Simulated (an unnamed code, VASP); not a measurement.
One calculation of Cr, two programs

```xyz
4
Lattice="2.0038 -1.4203 0.0000 2.0038 1.4203 0.0000 0.0000 0.0000 8.0954" Properties=species:S:1:pos:R:3 pbc="T T T"
Cr    2.0038   -0.7102    1.0119
Cr    2.0038   -0.7101    5.0596
Cr    2.0038    0.7102    7.0835
Cr    2.0038    0.7101    3.0358
```

Alike in both runs: functional PBE; k mesh 6 × 6 × 4; occupations gaussian, width 0.1 eV; no spin polarisation.

The unnamed code relaxed the structure, and its values are those at the end. VASP's run is a single point on that final structure, the one shown.

|  | VASP | unnamed code |
| --- | --- | --- |
| version | VASP 6.6.1 | unnamed code |
| potentials or method | VASP PAW PBE potentials, release 64 (Cr_pv) | scalar-relativistic, plane waves, PAW |
| plane-wave cutoff (eV) | 520 | 420 |
| valence electrons in the cell | 48 | 56 |

```tsv
	VASP	unnamed code	unnamed code less VASP
gap on the k mesh at the Fermi level (eV)	none	none	-
pressure (GPa)	-0.3	0.0	+0.25
```

A gap of «none» marks a metal or a gap that the smearing closes. The two sets of potentials don't hold the same shells in valence.

Caveats: the k mesh is coarse (spacing up to 0.45 Å⁻¹), so the values aren't converged; the run has no spin polarisation. Spin polarisation is off, so any magnetic state and its effect on volume and gap are missing.
